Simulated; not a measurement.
Computed with DFT PBE, scalar-relativistic, plane waves, PAW. All cells share a 420 eV cutoff and Γ-centred k meshes spaced at most about 0.3 Å⁻¹ (about 0.25 or finer for metals, 2π included). No spin polarisation in the final relaxations.

These are static total energies at zero pressure. All come from trial cells, and lower structures may exist.

Problem. These unrelaxed guesses for Zr₂S are each relaxed within their symmetry. Order them by the energy at which they end, lowest first.
A.

```cif
data_structure
_symmetry_space_group_name_H-M 'P4/nmm:1'
_symmetry_Int_Tables_number 129
_cell_length_a 4.9962
_cell_length_b 4.9962
_cell_length_c 4.9972
_cell_angle_alpha 90.000
_cell_angle_beta 90.000
_cell_angle_gamma 90.000
_cell_volume 124.74
loop_
_atom_site_label
_atom_site_type_symbol
_atom_site_symmetry_multiplicity
_atom_site_Wyckoff_symbol
_atom_site_fract_x
_atom_site_fract_y
_atom_site_fract_z
_atom_site_occupancy
Zr1 Zr 2 c 0.50000 0.00000 0.08368 1
Zr2 Zr 2 a 0.50000 0.50000 0.00000 1
S1 S 2 c 0.50000 0.00000 0.71824 1
```

B.

```cif
data_structure
_symmetry_space_group_name_H-M 'Immm'
_symmetry_Int_Tables_number 71
_cell_length_a 4.3410
_cell_length_b 4.6265
_cell_length_c 6.6939
_cell_angle_alpha 90.000
_cell_angle_beta 90.000
_cell_angle_gamma 90.000
_cell_volume 134.44
loop_
_atom_site_label
_atom_site_type_symbol
_atom_site_symmetry_multiplicity
_atom_site_Wyckoff_symbol
_atom_site_fract_x
_atom_site_fract_y
_atom_site_fract_z
_atom_site_occupancy
Zr1 Zr 4 i 0.50000 0.50000 0.30951 1
S1 S 2 d 0.00000 0.50000 0.00000 1
```

C.

```cif
data_structure
_symmetry_space_group_name_H-M 'Fm-3m'
_symmetry_Int_Tables_number 225
_cell_length_a 6.3647
_cell_length_b 6.3647
_cell_length_c 6.3647
_cell_angle_alpha 90.000
_cell_angle_beta 90.000
_cell_angle_gamma 90.000
_cell_volume 257.83
loop_
_atom_site_label
_atom_site_type_symbol
_atom_site_symmetry_multiplicity
_atom_site_Wyckoff_symbol
_atom_site_fract_x
_atom_site_fract_y
_atom_site_fract_z
_atom_site_occupancy
Zr1 Zr 8 c 0.25000 0.75000 0.75000 1
S1 S 4 a 0.00000 0.00000 0.00000 1
```

D.

```cif
data_structure
_symmetry_space_group_name_H-M 'P-3m1'
_symmetry_Int_Tables_number 164
_cell_length_a 3.4715
_cell_length_b 3.4715
_cell_length_c 4.7910
_cell_angle_alpha 90.000
_cell_angle_beta 90.000
_cell_angle_gamma 120.000
_cell_volume 50.00
loop_
_atom_site_label
_atom_site_type_symbol
_atom_site_symmetry_multiplicity
_atom_site_Wyckoff_symbol
_atom_site_fract_x
_atom_site_fract_y
_atom_site_fract_z
_atom_site_occupancy
Zr1 Zr 2 d 0.33333 0.66667 0.25000 1
S1 S 1 a 0.00000 0.00000 0.00000 1
```

Solution. D (ends in P-3m1, anti-cadmium iodide type, 0 meV/atom), A (ends in P4/mmm, 192 meV/atom), B (ends in Immm, 0.42 eV/atom), C (ends in Fm-3m, anti-fluorite type, 0.43 eV/atom).

For metals, differences of a few meV/atom aren't resolved. Cells relaxed within their symmetry can be saddle points. Some candidate types were left out of the draw beforehand, so a known form may be missing.

Run times: 4 of the runs behind this (PBE cell relaxation; inputs of 3 atoms) took 14 s to 4.6 min of wall time each, on one thread of Arm Neoverse V2. Launch command: `dft run input.yaml --threads 1 --pin off --max-ram 2560MiB --backend cpu --events-out ev --progress --plain --runs-dir out`. The hosts were shared, so the times are rough. The program was a development build.
